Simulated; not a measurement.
A MoTe₂ bilayer, stacking A'B, relaxed with r2SCAN+rVV10. In-plane lattice: a = 3.543 Å, b = 3.543 Å, γ = 120.0°; thickness between the outer nuclei 10.85 Å. Around Mo lie 6 Te at 2.72 Å; around Te lie 3 Mo at 2.72 Å.

```cif
data_structure
_symmetry_space_group_name_H-M 'P 1'
_symmetry_Int_Tables_number 1
_cell_length_a 3.5427
_cell_length_b 3.5427
_cell_length_c 45.5344
_cell_angle_alpha 90.000
_cell_angle_beta 90.000
_cell_angle_gamma 120.000
_cell_volume 494.93
loop_
_atom_site_label
_atom_site_type_symbol
_atom_site_fract_x
_atom_site_fract_y
_atom_site_fract_z
_atom_site_occupancy
Mo1 Mo 0.33333 0.66667 0.22767 1
Te1 Te 0.66667 0.33333 0.26705 1
Te2 Te 0.66667 0.33333 0.18828 1
Mo2 Mo 0.33333 0.66667 0.38725 1
Te3 Te 0.00000 0.00000 0.42664 1
Te4 Te 0.00000 0.00000 0.34787 1
```
The sheet repeats along a and b alone.

3 runs of a PAW code on this cell differ in the functional (and in the settings that go with it). Levels are in eV from each run's valence top; v1 is the last filled band, c1 the first empty one.

Run A, mean stress -5.8 N/m (compression positive):
```
     point     v4     v3     v2     v1    c1    c2
         Γ  -0.88  -0.88  -0.55  -0.01  3.04  3.04
         M  -0.78  -0.62  -0.35  -0.27  1.40  1.42
         K  -1.71  -1.71   0.00   0.00  1.07  1.08
M–K (0.98)  -1.72  -1.71   0.00   0.00  1.07  1.08
```

Run B, mean stress -2.7 N/m (compression positive):
```
     point     v4     v3     v2     v1    c1    c2
         Γ  -1.07  -1.07  -0.71  -0.10  4.31  4.31
         M  -0.99  -0.81  -0.50  -0.41  2.53  2.56
         K  -2.10  -2.10   0.00   0.00  2.14  2.16
M–K (0.98)  -2.11  -2.10   0.00   0.00  2.14  2.16
```

Run C, mean stress -2.6 N/m (compression positive):
```
     point     v4     v3     v2     v1    c1    c2
         Γ  -1.05  -1.05  -0.67  -0.08  3.63  3.63
         M  -0.96  -0.80  -0.50  -0.41  1.87  1.89
         K  -2.06  -2.06   0.00   0.00  1.49  1.51
M–K (0.98)  -2.07  -2.05   0.00   0.00  1.49  1.51
```

Q: Match the runs to LDA, HSE06, PBE0.

A: A is LDA, B is PBE0, C is HSE06. In order of the gap: LDA 1.07, HSE06 1.49, PBE0 2.14 eV.

Simulation only: spin-unpolarised, and no claim that this is the phase found in nature.

No spin-orbit coupling is included; it can move band edges with weight on the heavy atoms by tenths of an eV.

The program warns that its thresholds are loose for a hybrid's stress.

Where an edge lies off the special points, it is a point of the mesh or the k point where a search put PBE's edge or least direct gap, reused for the other functionals, whose own edges may lie a little apart.

The meshes of the hybrids are coarse, so their gaps aren't converged to the digits shown.

Cost: 6 timed runs behind this (inputs of 6 atoms) took 4.3 s to 8 min of wall time each (median 48 s), on 4 threads of AMD EPYC 9R45 (Zen 5). For example: LDA single point, 4.3 s; PBE band structure, 5 s; r2SCAN+rVV10 relaxation, 81 s; HSE06 single point, 7.5 min; PBE0 single point, 8 min. Launch command: `dft run input.yaml --threads 4 --pin off --max-ram 5529MiB --backend cpu --events-out ev --progress --plain --runs-dir out`. The times give a sense of scale, and aren't a controlled comparison. The hosts were shared, and the program was a development build.
